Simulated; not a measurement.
# TiS, relaxed from a zincblende start to space group R3m (read at 0.02 Å)

The computed numbers are results of PBE, scalar-relativistic (collinear spin) in a plane-wave PAW code at 420 eV, 10×10×5 k-mesh, Gaussian smearing of 0.05 eV; PAW files: the program's generated set soft_2.

```yaml
crystal:
  lattice:
    - [0.00000, 2.70702, 2.70702]
    - [2.70702, 0.00000, 2.70702]
    - [5.50579, 5.50579, -0.09176]
  atoms:
    - { symbol: Ti, position: [0.00191, 0.00191, 0.99714] }
    - { symbol: S, position: [0.24809, 0.24809, 0.12786] }
    - { symbol: Ti, position: [0.00191, 0.00191, 0.49714] }
    - { symbol: S, position: [0.24809, 0.24809, 0.62786] }
```

This is a trial structure; measured cells of the compound in the Crystallography Open Database are in space groups R-3m, P63/mmc.

Magnetic state: antiferromagnetic, site spin moments Ti 0.51, -0.51 μB.

At this volume the pressure is 0.06 GPa.

Path: Γ–T–H2 | H0–L–Γ–S0 | S2–F–Γ, with Γ = (0.000, 0.000, 0.000), T = (0.000, 0.000, -1.000), H2 = (-0.254, 0.254, -1.000), H0 = (-0.492, 0.254, -0.492), L = (0.000, 0.500, 0.000), S0 = (-0.373, 0.373, 0.000), S2 = (-0.373, 0.254, -0.746), F = (-0.500, 0.000, -1.000) in reciprocal vectors of the calculation's cell.

The run's cell is 2 times the crystal's primitive cell, to hold the magnetic order, so the bands are folded: in its zone Γ = T, which the primitive cell's zone keeps apart.

Levels between -5 and 3 eV from the Fermi level at the path's named points (both spins alike):
| point | below E_F (eV) | above E_F (eV) |
| --- | --- | --- |
| Γ and T | -4.73 -4.59 -4.59 -4.30 -4.30 -0.01 -0.01 | 0.45 0.76 0.76 1.35 2.05 2.05 |
| H2 and H0 | -4.92 -4.36 -4.24 -1.10 -0.25 | 0.12 0.20 0.55 1.23 1.45 1.91 2.18 2.83 |
| L and F | -4.44 -4.41 -4.22 -4.09 -1.11 | 0.18 0.40 0.54 0.82 1.13 1.20 1.26 2.02 2.25 |
| S0 and S2 | -4.90 -4.78 -4.34 -4.25 -0.97 -0.34 | 0.07 0.36 0.55 0.83 1.66 1.82 2.11 2.23 |

(1) By these bands, is it a metal or an insulator, and if it has a gap, where are the band edges on this path?

Answer:

(1) A metal: bands cross the Fermi level.

The run wasn't fully tested for a lower electronic state. Site moments are of spin, integrated over atomic spheres. Compounds of this kind are often insulators, Mott or charge-transfer ones with an open 3d shell, so the metal found may come from the functional, which lacks a U or exact exchange, or from the structure.

Time and hardware: the run behind this (4 atoms in its input, 2 SCF iterations) took 2.5 min of wall time on 2 threads of Arm Neoverse V2, with a peak memory of 1.3 GiB. Command: `dft run input.yaml --threads 2 --pin off --max-ram 2662MiB --backend cpu --events-out ev --progress --plain --runs-dir out`. The host was shared with other jobs. The program was a development build.
